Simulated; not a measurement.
# ZnO (wurtzite) under strain

ZnO built on the wurtzite prototype, relaxed with r2SCAN. The symmetry is P6_3mc (No. 186, hexagonal); a = 3.235 Å, c = 5.211 Å in the conventional setting, 11.81 Å³ an atom. Zn is surrounded by 4 O at 1.97–1.98 Å; O is surrounded by 4 Zn at 1.97–1.98 Å.

The axes x, y and z are those of this cell:
```
CELL_PARAMETERS angstrom
3.23534 0.00000 0.00000
-1.61767 2.80189 0.00000
0.00000 0.00000 5.21095
ATOMIC_POSITIONS crystal
Zn 0.33333 0.66667 0.99765
Zn 0.66667 0.33333 0.49765
O 0.33333 0.66667 0.37735
O 0.66667 0.33333 0.87735
```

Unstrained: The PBE gap is direct at Γ: 0.808 eV. With r2SCAN the gap is 1.238 eV and direct, at Γ. HSE06 gives a direct gap of 2.532 eV at Γ. Meshes: PBE 12×12×6, r2SCAN 12×12×6, HSE06 6×6×4. Strains are changes of length per length. After each strain the atoms were relaxed again with r2SCAN within the symmetry that the strain leaves, so tilts or polar shifts that break it weren't tested; points keep the names that they have in the unstrained zone. The values are computed, spin-unpolarised, and not measurements.

Changes of the least gap in eV (an overlap counts as a negative gap):

| strain | volume change (%) | space group | PBE | r2SCAN | HSE06 | energy rise, r2SCAN (meV/atom) |
| --- | --- | --- | --- | --- | --- | --- |
| uniaxial -3.51 % along x | -3.5 | Cmc2_1 | -0.014 | -0.008 | +0.010 | 9.7 |
| epitaxial +1.1 % in the xy plane, free normal strain -1.14 % | +1.0 | P6_3mc | +0.012 | +0.009 | +0.004 | 2.0 |

Uniaxial -3.51 % along x, other directions held. HSE06: the gap goes from 2.532 to 2.542 eV (+0.010 eV); with r2SCAN the top three valence levels at Γ, grouped 2+1 from the top over 96 meV, become 1+1+1 over 146 meV. Stress change with r2SCAN, compression positive: xx +7.64, yy +4.93, zz +4.38 GPa.

Epitaxial +1.1 % in the xy plane, free normal strain -1.14 %. HSE06: the gap goes from 2.532 to 2.536 eV (+0.004 eV); with r2SCAN the top three valence levels at Γ, grouped 2+1 from the top over 96 meV, become 2+1 over 89 meV. Stress change with r2SCAN, compression positive: xx -2.42, yy -2.42, zz +0.03 GPa.

The meshes of the hybrids are coarse, so their gaps aren't converged to the digits shown.

The splittings at Γ are without spin-orbit coupling, which regroups them where it is of like size or larger.

Wall time of the runs with 4 atoms in the input: PBE single point (3 runs), 3 to 5.5 s each on 2 to 4 threads; r2SCAN single point (3 runs), 6.6 to 12 s each on 2 to 4 threads; HSE06 single point (3 runs), 38 to 50 s each on 2 to 4 threads, plus one NVIDIA H100 GPU for one of the runs. They ran on 2 to 4 threads of AMD EPYC 7R13 (Zen 3), where recorded, plus one NVIDIA H100 GPU for one of the runs. Each time covers all that its run computed. Some hosts were shared with other jobs. The program was a development build.
